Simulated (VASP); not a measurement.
# LiH, refit of a machine-learned force field: which settings are enough?

LiH, Fm-3m (no. 225), 64 atoms in the cell. PBE, machine-learned force field (refit); PAW potentials Li, H (PBE set). VASP 6.6.1.

Wanted: force error on test frames within 10 %.

Atoms in the training cell: 64; Temperature the field is meant for (K): 300.

The series start from ML_W1: 0.1; ML_SION1: 0.5; ML_SIGW0: 1e-7; ML_EPS_LOW: 1e-11; ML_LMAX2: 3; ML_IWEIGHT: 3. Each series keeps the choices made before it, and each single choice may use up half of a tolerance.

## ML_W1

| ML_W1 | Force error on test frames (meV/Å) | Time for an MD step (ms) |
|---|---|---|
| 0.1 | 2.512 | 33 |
| 0 | 2.696 | 20 |
| 0.3 | 2.506 | 28 |
| 0.6 | 2.482 | 30 |
| 1 | 10.59 | 9.4 |

Chosen: 0.6, the value with the lowest error.

## ML_SION1

| ML_SION1 | Force error on test frames (meV/Å) | Time for an MD step (ms) |
|---|---|---|
| 0.5 | 2.482 | 30 |
| 0.2 | 3.673 | 29 |
| 0.3 | 3.046 | 29 |
| 0.7 | 2.8 | 30 |
| 1 | 8.456 | 27 |

Chosen: 0.5.

## ML_SIGW0

| ML_SIGW0 | Force error on test frames (meV/Å) | Time for an MD step (ms) |
|---|---|---|
| 1e-7 | 2.482 | 30 |
| 0.1 | 5.473 | 28 |
| 0.001 | 3.505 | 30 |
| 1e-5 | 2.753 | 31 |
| 1e-9 | 2.475 | 28 |

Chosen: 1e-9.

## ML_EPS_LOW

| ML_EPS_LOW | Force error on test frames (meV/Å) | Time for an MD step (ms) |
|---|---|---|
| 1e-5 | 16.95 | 23 |
| 1e-7 | 4.856 | 28 |
| 1e-9 | 2.755 | 28 |
| 1e-11 | 2.475 | 28 |
| 1e-13 (reference) | 2.475 | 32 |

Chosen: 1e-11, the loosest value from which every tighter one stays within half of the tolerance.

## ML_LMAX2

| ML_LMAX2 | Force error on test frames (meV/Å) | Time for an MD step (ms) |
|---|---|---|
| 1 | 3.221 | 20 |
| 2 | 2.563 | 27 |
| 3 | 2.475 | 28 |
| 4 | 2.453 | 36 |
| 6 (reference) | 2.43 | 50 |

Chosen: 3.

## ML_IWEIGHT

| ML_IWEIGHT | Force error on test frames (meV/Å) | Time for an MD step (ms) |
|---|---|---|
| 3 | 2.475 | 28 |
| 2 | 2.475 | 28 |
| 1 | 2.459 | 28 |

Chosen: 3; no other choice that stays within half of the tolerance saves 30 % of the time.

## All choices together

| Input | Force error on test frames (meV/Å) | Time for an MD step (ms) |
|---|---|---|
| Bayesian refit, no fast mode (naive) | 2.834 | 2238 |
| chosen settings | 2.475 | 28 |
| reference settings throughout | 2.43 | 47 |

The tolerance is met.

## The input

INCAR.step1:
```
SYSTEM = LiH
LCHARG = .FALSE. ; LWAVE = .FALSE.
ML_EPS_LOW = 1E-11 ; ML_IWEIGHT = 3
ML_LMAX2 = 3 ; ML_LMLFF = .TRUE.
ML_MODE = refit ; ML_SIGW0 = 1E-9
ML_SION1 = 0.5 ; ML_W1 = 0.6
```

INCAR.step2:
```
SYSTEM = LiH
IBRION = 11 ; ISIF = 2
ISYM = 0 ; LCHARG = .FALSE.
LWAVE = .FALSE. ; ML_IERR = 1
ML_LMLFF = .TRUE. ; ML_MODE = run
ML_OUTPUT_MODE = 1 ; NSW = 14
```

INCAR.step3:
```
SYSTEM = LiH
IBRION = 0 ; ISIF = 2
ISYM = 0 ; LANGEVIN_GAMMA = 10 10
LCHARG = .FALSE. ; LWAVE = .FALSE.
MDALGO = 3 ; ML_IERR = 50
ML_LMLFF = .TRUE. ; ML_MODE = run
ML_OUTBLOCK = 10 ; NBLOCK = 300
NSW = 300 ; POTIM = 0.5
RANDOM_SEED = 68203 0 0 ; TEBEG = 300
TEEND = 300
```

KPOINTS:
```
k-points
0
Gamma
  1 1 1
```

POSCAR.step1:
```
LiH
1.0
    8.1470000000      0.0000000000      0.0000000000
    0.0000000000      8.1470000000      0.0000000000
    0.0000000000      0.0000000000      8.1470000000
Li H
32 32
Direct
    0.5000000000      0.0000000000      0.0000000000
    0.7500000000      0.2500000000      0.0000000000
    0.7500000000      0.0000000000      0.2500000000
    0.0000000000      0.0000000000      0.0000000000
    0.2500000000      0.2500000000      0.0000000000
    0.5000000000      0.5000000000      0.0000000000
    0.7500000000      0.7500000000      0.0000000000
    0.2500000000      0.0000000000      0.2500000000
    0.5000000000      0.2500000000      0.2500000000
    0.7500000000      0.5000000000      0.2500000000
    0.5000000000      0.0000000000      0.5000000000
    0.7500000000      0.2500000000      0.5000000000
    0.7500000000      0.0000000000      0.7500000000
    0.0000000000      0.5000000000      0.0000000000
    0.2500000000      0.7500000000      0.0000000000
    0.0000000000      0.2500000000      0.2500000000
    0.2500000000      0.5000000000      0.2500000000
    0.5000000000      0.7500000000      0.2500000000
    0.0000000000      0.0000000000      0.5000000000
    0.2500000000      0.2500000000      0.5000000000
    0.5000000000      0.5000000000      0.5000000000
    0.7500000000      0.7500000000      0.5000000000
    0.2500000000      0.0000000000      0.7500000000
    0.5000000000      0.2500000000      0.7500000000
    0.7500000000      0.5000000000      0.7500000000
    0.0000000000      0.7500000000      0.2500000000
    0.0000000000      0.5000000000      0.5000000000
    0.2500000000      0.7500000000      0.5000000000
    0.0000000000      0.2500000000      0.7500000000
    0.2500000000      0.5000000000      0.7500000000
    0.5000000000      0.7500000000      0.7500000000
    0.0000000000      0.7500000000      0.7500000000
    0.7500000000      0.2500000000      0.2500000000
    0.0000000000      0.5000000000      0.2500000000
    0.0000000000      0.2500000000      0.5000000000
    0.2500000000      0.2500000000      0.2500000000
    0.5000000000      0.5000000000      0.2500000000
    0.7500000000      0.7500000000      0.2500000000
    0.0000000000      0.0000000000      0.2500000000
    0.5000000000      0.2500000000      0.5000000000
    0.7500000000      0.5000000000      0.5000000000
    0.0000000000      0.7500000000      0.5000000000
    0.7500000000      0.2500000000      0.7500000000
    0.0000000000      0.5000000000      0.7500000000
    0.0000000000      0.2500000000      0.0000000000
    0.2500000000      0.7500000000      0.2500000000
    0.5000000000      0.0000000000      0.2500000000
    0.2500000000      0.5000000000      0.5000000000
    0.5000000000      0.7500000000      0.5000000000
    0.7500000000      0.0000000000      0.5000000000
    0.2500000000      0.2500000000      0.7500000000
    0.5000000000      0.5000000000      0.7500000000
    0.7500000000      0.7500000000      0.7500000000
    0.0000000000      0.0000000000      0.7500000000
    0.5000000000      0.2500000000      0.0000000000
    0.7500000000      0.5000000000      0.0000000000
    0.0000000000      0.7500000000      0.0000000000
    0.2500000000      0.0000000000      0.5000000000
    0.2500000000      0.7500000000      0.7500000000
    0.5000000000      0.0000000000      0.7500000000
    0.2500000000      0.5000000000      0.0000000000
    0.5000000000      0.7500000000      0.0000000000
    0.7500000000      0.0000000000      0.0000000000
    0.2500000000      0.0000000000      0.0000000000
```

POSCAR.step2:
```
LiH
1.0
    8.055562000000      0.000000000000      0.000000000000
    0.000000000000      8.055562000000      0.000000000000
    0.000000000000      0.000000000000      8.055562000000
Li H
32 32
Direct
    0.504278210000     -0.016842140000      0.004890540000
    0.787789000000      0.234449130000      0.007456230000
    0.759307890000     -0.015969900000      0.221590850000
    0.019620580000     -0.020627410000     -0.010218300000
    0.246962940000      0.235643560000     -0.021535110000
    0.521307400000      0.464773280000      0.000368930000
    0.744010290000      0.756240680000     -0.027635130000
    0.279173450000     -0.027833020000      0.253857310000
    0.517337810000      0.206759470000      0.227932140000
    0.769250410000      0.501625870000      0.251189440000
    0.532410880000     -0.040514590000      0.505124760000
    0.749860940000      0.237508980000      0.500426640000
    0.778093210000      0.008190930000      0.760766470000
    0.013214920000      0.513818880000     -0.007591700000
    0.279750400000      0.723446490000     -0.019231150000
    0.013659950000      0.256939670000      0.257571640000
    0.287224620000      0.467101580000      0.242107220000
    0.529258590000      0.737412680000      0.230814720000
    0.014211040000     -0.004128570000      0.492059130000
    0.279507020000      0.211672740000      0.500696690000
    0.533691450000      0.479951790000      0.500198000000
    0.789569210000      0.750040700000      0.492440520000
    0.277938290000     -0.026969120000      0.742740790000
    0.523437750000      0.233955290000      0.755077590000
    0.773264970000      0.481732470000      0.736397740000
    0.022227710000      0.725646690000      0.252007970000
    0.009764710000      0.487186140000      0.490439570000
    0.282987560000      0.728185870000      0.494538160000
    0.028578820000      0.248081530000      0.745811740000
    0.278008690000      0.496957730000      0.726651230000
    0.528896610000      0.730170350000      0.751585800000
    0.008508930000      0.737361460000      0.747717190000
    0.776680370000      0.229639590000      0.257430150000
    0.007531510000      0.487348470000      0.238060960000
    0.033275200000      0.242560550000      0.505109190000
    0.295655840000      0.224973540000      0.243536950000
    0.508572060000      0.456744320000      0.243223510000
    0.749469950000      0.724625920000      0.235531120000
    0.023233110000      0.026546960000      0.239023150000
    0.527214460000      0.238813950000      0.500096740000
    0.807399580000      0.480695080000      0.507296190000
    0.023680990000      0.762442970000      0.466504710000
    0.767203700000      0.223635270000      0.755080600000
    0.013879980000      0.480981730000      0.739742310000
    0.017257210000      0.248076570000      0.012760260000
    0.280533210000      0.736525390000      0.243898760000
    0.534630750000     -0.036506040000      0.232635860000
    0.294339430000      0.490051190000      0.492645230000
    0.549443200000      0.732306610000      0.499456210000
    0.763777800000     -0.001203080000      0.522920350000
    0.266583140000      0.216567540000      0.731373870000
    0.517634120000      0.491151870000      0.749027790000
    0.760672770000      0.737213070000      0.741778330000
   -0.001790890000     -0.028581990000      0.749771410000
    0.505084870000      0.224452040000     -0.020132580000
    0.778319650000      0.479189720000      0.008424670000
    0.029479090000      0.740042080000     -0.014495760000
    0.287492430000     -0.006590840000      0.504493610000
    0.271342260000      0.733131870000      0.732387450000
    0.534841130000     -0.035599670000      0.770323840000
    0.270292180000      0.491719640000      0.022543250000
    0.525006190000      0.739078870000     -0.010655490000
    0.743067740000      0.001317180000     -0.003875220000
    0.251548990000      0.004744390000      0.011979910000
```

POSCAR.step3:
```
LiH
1.0
   16.111123484251      0.000000000000      0.000000000000
    0.000000000000     16.111123484251      0.000000000000
    0.000000000000      0.000000000000     16.111123484251
Li H
256 256
Direct
    0.250000000000      0.000000000000      0.000000000000
    0.250000000000      0.000000000000      0.500000000000
    0.250000000000      0.500000000000      0.000000000000
    0.250000000000      0.500000000000      0.500000000000
    0.750000000000      0.000000000000      0.000000000000
    0.750000000000      0.000000000000      0.500000000000
    0.750000000000      0.500000000000      0.000000000000
    0.750000000000      0.500000000000      0.500000000000
    0.375000000000      0.125000000000      0.000000000000
    0.375000000000      0.125000000000      0.500000000000
    0.375000000000      0.625000000000      0.000000000000
    0.375000000000      0.625000000000      0.500000000000
    0.875000000000      0.125000000000      0.000000000000
    0.875000000000      0.125000000000      0.500000000000
    0.875000000000      0.625000000000      0.000000000000
    0.875000000000      0.625000000000      0.500000000000
    0.375000000000      0.000000000000      0.125000000000
    0.375000000000      0.000000000000      0.625000000000
    0.375000000000      0.500000000000      0.125000000000
    0.375000000000      0.500000000000      0.625000000000
    0.875000000000      0.000000000000      0.125000000000
    0.875000000000      0.000000000000      0.625000000000
    0.875000000000      0.500000000000      0.125000000000
    0.875000000000      0.500000000000      0.625000000000
    0.000000000000      0.000000000000      0.000000000000
    0.000000000000      0.000000000000      0.500000000000
    0.000000000000      0.500000000000      0.000000000000
    0.000000000000      0.500000000000      0.500000000000
    0.500000000000      0.000000000000      0.000000000000
    0.500000000000      0.000000000000      0.500000000000
    0.500000000000      0.500000000000      0.000000000000
    0.500000000000      0.500000000000      0.500000000000
    0.125000000000      0.125000000000      0.000000000000
    0.125000000000      0.125000000000      0.500000000000
    0.125000000000      0.625000000000      0.000000000000
    0.125000000000      0.625000000000      0.500000000000
    0.625000000000      0.125000000000      0.000000000000
    0.625000000000      0.125000000000      0.500000000000
    0.625000000000      0.625000000000      0.000000000000
    0.625000000000      0.625000000000      0.500000000000
    0.250000000000      0.250000000000      0.000000000000
    0.250000000000      0.250000000000      0.500000000000
    0.250000000000      0.750000000000      0.000000000000
    0.250000000000      0.750000000000      0.500000000000
    0.750000000000      0.250000000000      0.000000000000
    0.750000000000      0.250000000000      0.500000000000
    0.750000000000      0.750000000000      0.000000000000
    0.750000000000      0.750000000000      0.500000000000
    0.375000000000      0.375000000000      0.000000000000
    0.375000000000      0.375000000000      0.500000000000
    0.375000000000      0.875000000000      0.000000000000
    0.375000000000      0.875000000000      0.500000000000
    0.875000000000      0.375000000000      0.000000000000
    0.875000000000      0.375000000000      0.500000000000
    0.875000000000      0.875000000000      0.000000000000
    0.875000000000      0.875000000000      0.500000000000
    0.125000000000      0.000000000000      0.125000000000
    0.125000000000      0.000000000000      0.625000000000
    0.125000000000      0.500000000000      0.125000000000
    0.125000000000      0.500000000000      0.625000000000
    0.625000000000      0.000000000000      0.125000000000
[... 404 lines left out ...]
    0.125000000000      0.375000000000      0.875000000000
    0.125000000000      0.875000000000      0.375000000000
    0.125000000000      0.875000000000      0.875000000000
    0.625000000000      0.375000000000      0.375000000000
    0.625000000000      0.375000000000      0.875000000000
    0.625000000000      0.875000000000      0.375000000000
    0.625000000000      0.875000000000      0.875000000000
    0.250000000000      0.000000000000      0.375000000000
    0.250000000000      0.000000000000      0.875000000000
    0.250000000000      0.500000000000      0.375000000000
    0.250000000000      0.500000000000      0.875000000000
    0.750000000000      0.000000000000      0.375000000000
    0.750000000000      0.000000000000      0.875000000000
    0.750000000000      0.500000000000      0.375000000000
    0.750000000000      0.500000000000      0.875000000000
    0.125000000000      0.250000000000      0.000000000000
    0.125000000000      0.250000000000      0.500000000000
    0.125000000000      0.750000000000      0.000000000000
    0.125000000000      0.750000000000      0.500000000000
    0.625000000000      0.250000000000      0.000000000000
    0.625000000000      0.250000000000      0.500000000000
    0.625000000000      0.750000000000      0.000000000000
    0.625000000000      0.750000000000      0.500000000000
    0.250000000000      0.375000000000      0.000000000000
    0.250000000000      0.375000000000      0.500000000000
    0.250000000000      0.875000000000      0.000000000000
    0.250000000000      0.875000000000      0.500000000000
    0.750000000000      0.375000000000      0.000000000000
    0.750000000000      0.375000000000      0.500000000000
    0.750000000000      0.875000000000      0.000000000000
    0.750000000000      0.875000000000      0.500000000000
    0.375000000000      0.000000000000      0.000000000000
    0.375000000000      0.000000000000      0.500000000000
    0.375000000000      0.500000000000      0.000000000000
    0.375000000000      0.500000000000      0.500000000000
    0.875000000000      0.000000000000      0.000000000000
    0.875000000000      0.000000000000      0.500000000000
    0.875000000000      0.500000000000      0.000000000000
    0.875000000000      0.500000000000      0.500000000000
    0.125000000000      0.000000000000      0.000000000000
    0.125000000000      0.000000000000      0.500000000000
    0.125000000000      0.500000000000      0.000000000000
    0.125000000000      0.500000000000      0.500000000000
    0.625000000000      0.000000000000      0.000000000000
    0.625000000000      0.000000000000      0.500000000000
    0.625000000000      0.500000000000      0.000000000000
    0.625000000000      0.500000000000      0.500000000000
```

1 further input file isn't shown.

Commands (each step's output is kept before the next begins):
```
cat potpaw_PBE.64/Li/POTCAR potpaw_PBE.64/H/POTCAR > POTCAR
cp ../ML_AB.train ML_AB
cp INCAR.step1 INCAR
cp POSCAR.step1 POSCAR
mpirun -np 4 vasp_gam > vasp.out
cp ML_FFN ML_FF
# POSCAR.test: 13 further structures after the one in POSCAR, taken evenly from XDATCAR of a force-field run
cp INCAR.step2 INCAR
cp POSCAR.step2 POSCAR
mpirun -np 4 vasp_gam < POSCAR.test > vasp.out
cp INCAR.step3 INCAR
cp POSCAR.step3 POSCAR
mpirun -np 4 vasp_gam > vasp.out
```

Limits: The settings are judged on half of the 14 test frames, all at one temperature; the other half is kept to check the outcome.

The chosen input took VASP 6.6.1 58 s on 4 cores (AMD EPYC 9R45 (Zen 5)), a shared host.

## An input that fails: room for too few local references

It runs to its end, but against the unchanged starting input it is off by 858 % in the force error on test frames.

Changes against the starting input:
```
(step 1)
+ ML_MB = 20
```
